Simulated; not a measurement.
Computed with DFT PBE, scalar-relativistic, plane waves, PAW. All cells share a 420 eV cutoff and Γ-centred k meshes spaced at most about 0.3 Å⁻¹ (about 0.25 or finer for metals, 2π included). No spin polarisation in the final relaxations.

These are static total energies at zero pressure. All come from trial cells, and lower structures may exist.

Problem. Which of these relaxed structures of Al4Ni3Pd is the lowest in energy?
A.

Space group P4/mmm (No. 123). a = 4.144 Å, b = 4.144 Å, c = 5.946 Å, α = 90.00°, β = 90.00°, γ = 90.00°
```csv
atom,site,symmetry,x,y,z
Al,4i,2mm.,0.5000,0.0000,0.7392
Ni,1b,4/mmm,0.0000,0.0000,0.5000
Ni,1a,4/mmm,0.0000,0.0000,0.0000
Ni,1d,4/mmm,0.5000,0.5000,0.5000
Pd,1c,4/mmm,0.5000,0.5000,0.0000
```

B.

Space group P4/mmm (No. 123). a = 2.926 Å, b = 2.926 Å, c = 11.897 Å, α = 90.00°, β = 90.00°, γ = 90.00°
```tsv
atom	site	symmetry	x	y	z
Al	2g	4mm	0.0000	0.0000	0.8799
Al	2g	4mm	0.0000	0.0000	0.3598
Ni	1c	4/mmm	0.5000	0.5000	0.0000
Ni	2h	4mm	0.5000	0.5000	0.2397
Pd	1d	4/mmm	0.5000	0.5000	0.5000
```

Solution. B. It has space group P4/mmm (No. 123); the next, A, with space group P4/mmm (No. 123), lies 15 meV/atom higher. Counting all near atoms (those within 1.25 times the shortest distance at each site; a plus sign parts nearer from farther groups; a slash parts the counts of unlike sites), the lowest has Al 13/8+6, Ni 8+6, Pd 8+6 and the next has Al 14, Ni 8+6, Pd 8+6.

For metals, differences of a few meV/atom aren't resolved. Trial moments died out on the coarse mesh in P4/mmm; another magnetic start might hold. Cells relaxed within their symmetry can be saddle points. Some structure types and database cells were kept out of the candidates from the start, so a known form may be missing.

Wall-clock times with 8 atoms in the input, where recorded: PBE single point (2 runs), 33 to 61 s each; PBE cell relaxation (2 runs), 2.2 to 2.6 min each. They ran on one thread of Arm Neoverse V2. Launch command: `dft run input.yaml --threads 1 --pin off --max-ram 2560MiB --backend cpu --events-out ev --progress --plain --runs-dir out`. Each time covers all that its run computed. The hosts were shared with other jobs. The program was a development build.
